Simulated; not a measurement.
Relaxed sheet of ZrS₂ (a trial structure of the 1T type):

```
Zr S
1.0
     3.64898    0.00000    0.00000
    -1.82449    3.16011    0.00000
     0.00000    0.00000   32.00000
Zr S
1 2
Cartesian
  0.0000 0.0000 16.0000
  0.0000 2.1067 17.4586
  1.8245 1.0534 14.5414
```

These are results of DFT PBE+D3(BJ), scalar-relativistic, plane waves, PAW, not measurements. Cutoff 420 eV; k points 9×9×1 on the computed 3-atom cell (Γ-centred); Gaussian smearing, width 0.02 eV; no spin polarisation. No periodic images along c.

Atoms relax at each strain; stress is positive in compression. Unstrained: gap 1.13 eV, thickness 2.917 Å.

Under biaxial strain:

```tsv
strain (%)	ΔE (meV/cell)	σxx (N/m)	σyy (N/m)	gap	thickness (Å)
-4	116.0	4.40	4.40	0.56 eV	3.049
-2	27.6	2.01	2.01	0.85 eV	2.984
+2	25.9	-1.72	-1.72	1.33 eV	2.848
+4	?	?	?	?	?
+7	283.8	-4.88	-4.88	1.61 eV	2.666
```

Q: Fill in the missing row.

A: ΔE (meV/cell): 98.9, σxx (N/m): -3.15, σyy (N/m): -3.15, gap: 1.52 eV, thickness (Å): 2.776.

An odd mesh misses points on the zone edge, so a gap read on it can be too wide. Gaps are read on the k points sampled, so a band crossing between them can be missed.

Wall-clock times with 3 atoms in the input, where recorded: PBE+D3(BJ) cell relaxation, 32 s on one thread of Intel Xeon Platinum 8488C (Sapphire Rapids); PBE+D3(BJ) relaxation (5 runs), 45 to 55 s each on one thread (processor not recorded). Each time covers all that its run computed. Some hosts were shared, and the program was a development build.
